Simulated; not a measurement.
Method: DFT PBE, scalar-relativistic, plane waves, PAW. Settings: cutoff 420 eV, Γ-centred meshes spaced at most about 0.3 Å⁻¹, and about 0.25 Å⁻¹ or finer for metals (2π included), Gaussian smearing. No spin polarisation.

Temperature and zero-point effects are left out.

Question: Which of these relaxed structures of SnPtSe3 is the lowest in energy?
A.

```xyz
5
Lattice="5.9435 0.0000 0.0000 -2.9718 5.1473 0.0000 0.0000 0.0000 5.0974" Properties=species:S:1:pos:R:3 pbc="T T T"
Sn    0.0000    0.0000    0.0000
Pt    0.0000    0.0000    2.5487
Se    2.6497    0.0000    0.0000
Se   -1.3248    2.2947    0.0000
Se    1.6469    2.8526    0.0000
```

B.

```xyz
5
Lattice="2.8095 -4.3290 0.0000 2.8095 4.3290 0.0000 0.0000 0.0000 5.1650" Properties=species:S:1:pos:R:3 pbc="T T T"
Sn    2.8095    0.0000    0.0000
Pt    0.0000    0.0000    2.5825
Se    0.0000    0.0000    0.0000
Se    1.4047    2.1645    2.5825
Se    1.4047   -2.1645    2.5825
```

C.

```xyz
10
Lattice="5.6417 0.0000 0.0000 -2.8208 4.8858 0.0000 0.0000 0.0000 10.2905" Properties=species:S:1:pos:R:3 pbc="T T T"
Sn    0.0000    0.0000    0.0000
Sn    0.0000    0.0000    5.1452
Pt    0.0000    3.2572    7.7178
Pt    2.8208    1.6286    2.5726
Se    0.0000    1.6405    2.5726
Se    4.2210    0.8202    7.7178
Se    1.4001    4.0656    2.5726
Se    2.8208    3.2453    7.7178
Se   -1.4001    4.0656    2.5726
Se    1.4207    0.8202    7.7178
```

D.

```xyz
5
Lattice="5.0089 0.0000 0.0000 0.0000 5.0089 0.0000 0.0000 0.0000 5.0089" Properties=species:S:1:pos:R:3 pbc="T T T"
Sn    0.0000    0.0000    0.0000
Pt    2.5044    2.5044    2.5044
Se    2.5044    2.5044    0.0000
Se    0.0000    2.5044    2.5044
Se    2.5044    0.0000    2.5044
```

Answer: B. The next of these, D, lies 69 meV/atom higher. Forms: B Cmmm; D cubic perovskite type, Pm-3m; C P6_3/mmc; A P-62m. Counting Se atoms around Pt and Sn (those within 1.25 times the shortest such distance or 1.15 times the sum of covalent radii; a plus sign parts nearer from farther groups; the shortest distance is added where it is long for a bond): B has Sn 2, Pt 6; D has Sn 12 from 3.5 Å, Pt 6; C has Sn 6, Pt 6; A has Sn 3+3, Pt 6+6 from 3.7 Å. All come from invented guesses. Even the lowest of the cells shown lies +0.11 eV/atom against the elements.

These runs have no spin–orbit coupling, which can matter for Pt. Cells relaxed within their symmetry can be saddle points. Some types were kept out of the candidates beforehand, so the set may lack a known form.
